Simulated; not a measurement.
An input:

```yaml
crystal:
  lattice:
    - [0.0, 3.2380799624, 3.2380799624]
    - [3.2380799624, 0.0, 3.2380799624]
    - [3.2380799624, 3.2380799624, 0.0]
  atoms:
    - { symbol: Sn, position: [0.5, 0.5, 0.5] }
    - { symbol: Sn, position: [0.75, 0.75, 0.75] }
hamiltonian:
  xc: lda
  pseudopotentials:
    kind: paw_fr
    paw:
      Sn: "pseudopotentials/Sn.paw"
basis:
  ecutwfc: 420
  fft_grid_basis: typed
kpoints:
  mp_grid: { grid: [9, 9, 9], shift: [0, 0, 0] }
magnetization:
  noncollinear: true
  spin_orbit: true
scf:
  occupations: { method: fermi_dirac, width: 0.1 }
```

and its output:

```
Warning: the record states the generating functional pbe (its physics header spells it `PBE`), which answers neither for hamiltonian.xc's functional nor for the lda family's — results may be inconsistent (PPs are generated against a specific XC)
Engine: dft, x86_64-unknown-linux-gnu
Pseudopotentials: kind: paw_fr
Pseudopotential: Sn, paw_fr, valence charge 14, recommended cutoff 420 eV (normal) 
Functional definition: SPW92
  exchange = slater_x
  correlation = pw_c
non-collinear run that drives no moment, with spin-orbit: no starting moment large enough to seed its density (crystal.atoms[].spin), no starting occupations that ask for one, no magnetisation constraint and no magnetic field, so the semilocal B_xc is pinned to zero
Crystal: 2 atoms, lattice volume = 67.904 Å³
Basis set: ecut = 420 eV, 1363 PW (Γ)
Bands: 36, of which v1, the nominal top of the filled ones, is band 28 counted from 1 (27 counted from 0)
Symmetry: 48 space group operations + 48 with time reversal
Magnetic group: BNS 227.129 (UNI 1631), of the structure as read, at distance tolerance 4.1e-5 Å
k-points: 35 of 729
Projection manifold: j_resolved (fully-relativistic pseudo-atomic orbitals)
Non-local potential: Sn, projectors of the file, l = 0: 2, l = 1: 4, l = 2: 4, l = 3: 4
PAW form: soft (Blöchl's): semilocal exchange-correlation on the pseudo side does not see the compensation charge
PAW frozen core: Sn, regenerated for the run's functional, and the local potential with it (the file was generated under x = pbe(κ = 0.804, μ = 0.2195149727645171), c = pbe(β = 0.06672455060314922))
PAW one-centre angular grid: Sn, 590 points (default); XC on 64 Gauss nodes
Initial density: superposition of atomic densities (chi_scale 0.1, normalization cell)
Initial wavefunctions: pseudopotential atomic-orbital guess
Functional: x = slater, c = lda
SCF iter   1: F=—  HF=-11763.281965 eV  |F-HF|=—  |Δ(HF+E_count)|=         —  Δρ=2.24e-2  dr2=3.72e-1  dr2_m=0.00e0 (ungated)  ethr=3.10e-3  |M|=0.00e0 ∫|m|=0.00e0 μB  |m|>n=0.0e0 m-floor=0.0e0 τ_xc=0.0e0  β_m=0.30  ⟨swp⟩=9.1  Hψ=3697  notcnv=0  defer=4
spin=Noncollinear: Kerker preconditioning applied to the charge; magnetization (m_x, m_y, m_z) channels mix plain (no charge-response kernel on spin).
SCF iter   2: F=—  HF=-11763.234617 eV  |F-HF|=—  |Δ(HF+E_count)|=   4.73e-2  Δρ=1.76e-2  dr2=2.48e-1  dr2_m=0.00e0 (ungated)  ethr=1.33e-3  |M|=0.00e0 ∫|m|=0.00e0 μB  |m|>n=0.0e0 m-floor=0.0e0 τ_xc=0.0e0  β_m=0.65  ⟨swp⟩=1.7  Hψ=824  notcnv=0  defer=22
SCF iter   3: F=—  HF=-11763.166211 eV  |F-HF|=—  |Δ(HF+E_count)|=   6.84e-2  Δρ=3.61e-3  dr2=2.33e-2  dr2_m=0.00e0 (ungated)  ethr=8.87e-4  |M|=0.00e0 ∫|m|=0.00e0 μB  |m|>n=0.0e0 m-floor=0.0e0 τ_xc=0.0e0  β_m=0.82  ⟨swp⟩=3.0  Hψ=1202  notcnv=0  defer=36
SCF iter   4: F=—  HF=-11763.161127 eV  |F-HF|=—  |Δ(HF+E_count)|=   5.08e-3  Δρ=1.45e-3  dr2=2.83e-3  dr2_m=0.00e0 (ungated)  ethr=8.33e-5  |M|=0.00e0 ∫|m|=0.00e0 μB  |m|>n=0.0e0 m-floor=0.0e0 τ_xc=0.0e0  β_m=0.91  ⟨swp⟩=2.0  Hψ=749  notcnv=0  defer=36
SCF iter   5: F=—  HF=-11763.161275 eV  |F-HF|=—  |Δ(HF+E_count)|=   1.48e-4  Δρ=4.42e-4  dr2=1.32e-4  dr2_m=0.00e0 (ungated)  ethr=1.01e-5  |M|=0.00e0 ∫|m|=0.00e0 μB  |m|>n=0.0e0 m-floor=0.0e0 τ_xc=0.0e0  β_m=0.89  ⟨swp⟩=2.8  Hψ=1004  notcnv=0  defer=36
SCF iter   6: F=—  HF=-11763.161270 eV  |F-HF|=—  |Δ(HF+E_count)|=   4.34e-6  Δρ=8.09e-5  dr2=3.35e-6  dr2_m=0.00e0 (ungated)  ethr=4.72e-7  |M|=0.00e0 ∫|m|=0.00e0 μB  |m|>n=0.0e0 m-floor=0.0e0 τ_xc=0.0e0  β_m=0.95  ⟨swp⟩=2.0  Hψ=1100  notcnv=0  defer=36
SCF iter   7: F=—  HF=-11763.161275 eV  |F-HF|=—  |Δ(HF+E_count)|=   4.50e-6  Δρ=1.39e-5  dr2=9.66e-8  dr2_m=0.00e0 (ungated)  ethr=3.57e-10  |M|=0.00e0 ∫|m|=0.00e0 μB  |m|>n=0.0e0 m-floor=0.0e0 τ_xc=0.0e0  β_m=0.97  ⟨swp⟩=2.0  Hψ=2021  notcnv=0
SCF iter   8: F=-11763.161275 eV  HF=-11763.161275 eV  |F-HF|=3.75e-9  |Δ(HF+E_count)|=   1.77e-7  Δρ=2.30e-6  dr2=3.31e-9  dr2_m=0.00e0 (ungated)  ethr=3.45e-10  |M|=0.00e0 ∫|m|=0.00e0 μB  |m|>n=0.0e0 m-floor=0.0e0 τ_xc=0.0e0  ⟨swp⟩=1.0  Hψ=1724  notcnv=0
SCF 1 converged in 8 iterations: F = -11763.161275 eV  dr2 = 3.31e-9
SCF converged after 8 iterations
Magnetization: |M| = 0.0000 μB,  M = (+0.0000, +0.0000, +0.0000) μB
Absolute magnetization: 0.0000 μB (∫|m|)
  site 0: m = (+0.0000, +0.0000, +0.0000) μB, |m| = 0.0000 μB  (R = 1.16 Å)
  site 1: m = (+0.0000, +0.0000, +0.0000) μB, |m| = 0.0000 μB  (R = 1.16 Å)
Free energy (F): -11763.161275 eV
Harris-Foulkes:  -11763.161275 eV  (|F-HF|=3.75e-9)
Internal energy: -11763.154333 eV  (E = F + TS)
E sigma→0 (E₀):  -11763.157804 eV
Entropy (-TS):   -0.006941 eV (-3.471 meV/atom)
Fermi energy:    7.568910 eV
--- Per-component energies (eV) ---
  E_band       = -253.693960
  E_kinetic    = 377.615605
  E_local      = -2304.380911  (includes V_loc(G=0)·N_el)
  E_nonlocal   = -54.954520
  E_hartree    = 1319.801733
  E_xc         = -757.844397
  E_vxc        = -196.656418  (∫ρ·V_xc dr)
  E_paw        = -7996.672101  (= ΣΔE_a)
  E_vpaw       = -714.923061  (= ΣTr[D̂ρ^β])
  E_aug_tail   = -0.000001  (compensation charges beyond the density's cutoff)
  E_ewald      = -2347.583239
  E_core_change = 0.863497  (= ΣΔE_core)
  E_smearing   = -0.006941  (= −TS)
  E_closure    = -0.000000  (closes the sum)
  Σ components = -11763.161275   (vs F -11763.161275, Δ=0.00e0)
```

Cost: the run behind this (2 atoms in its input) took 17 s (wall time) on one thread (processor not recorded). The program was a development build.
